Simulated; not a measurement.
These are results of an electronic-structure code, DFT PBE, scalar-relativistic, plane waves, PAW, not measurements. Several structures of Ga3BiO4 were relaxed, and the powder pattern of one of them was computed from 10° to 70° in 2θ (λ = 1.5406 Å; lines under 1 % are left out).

Cu Kα1 powder pattern (kinematic, no thermal factors).
| 2θ (°) | relative intensity |
| --- | --- |
| 18.44 | 13 |
| 20.82 | 34 |
| 26.19 | 100 |
| 32.71 | 21 |
| 33.69 | 25 |
| 37.37 | 43 |
| 37.81 | 12 |
| 41.98 | 10 |
| 42.38 | 63 |
| 43.16 | 6 |
| 50.50 | 36 |
| 51.19 | 7 |
| 51.87 | 3 |
| 53.88 | 11 |
| 54.21 | 4 |
| 58.39 | 5 |
| 59.01 | 5 |
| 60.87 | 21 |
| 64.48 | 21 |
| 65.66 | 2 |
| 67.70 | 3 |
| 68.56 | 4 |

Question: Which structure gives it?
A.

```
Ga Bi O
1.0
    -3.40012    3.40012    2.73539
     3.40012   -3.40012    2.73539
     3.40012    3.40012   -2.73539
Ga Bi O
3 1 4
Direct
  0.50000 0.00000 0.50000
  0.00000 0.50000 0.50000
  0.50000 0.50000 0.00000
  0.00000 0.00000 0.00000
  0.89015 0.39015 0.78029
  0.60985 0.10985 0.21971
  0.10985 0.89015 0.50000
  0.39015 0.60985 0.50000
```

B.

```
Ga Bi O
1.0
    -2.17140    2.17140    6.39376
     2.17140   -2.17140    6.39376
     2.17140    2.17140   -6.39376
Ga Bi O
3 1 4
Direct
  0.25000 0.75000 0.50000
  0.75000 0.25000 0.50000
  0.00000 0.00000 0.00000
  0.50000 0.50000 0.00000
  0.09073 0.09073 0.51296
  0.42223 0.90927 0.00000
  0.57778 0.57778 0.48704
  0.90927 0.42223 0.00000
```

C.

```
Ga Bi O
1.0
     3.59027    0.00000    0.00000
     0.00000    3.59027    0.00000
     0.00000    0.00000    9.21484
Ga Bi O
3 1 4
Direct
  0.00000 0.00000 0.78695
  0.00000 0.00000 0.21305
  0.50000 0.50000 0.00000
  0.50000 0.50000 0.50000
  0.00000 0.50000 0.86354
  0.50000 0.00000 0.13646
  0.00000 0.50000 0.13646
  0.50000 0.00000 0.86354
```

Answer: A. Its strongest line, at 2θ = 26.19°, has d = λ/(2 sin θ) = 3.400 Å and is the (2 0 0) reflection of the conventional I422 cell with a = 6.800 Å, c = 5.471 Å. The others have their strongest lines at 32.3° (B); 31.6° (C).

The cells needn't be stable.
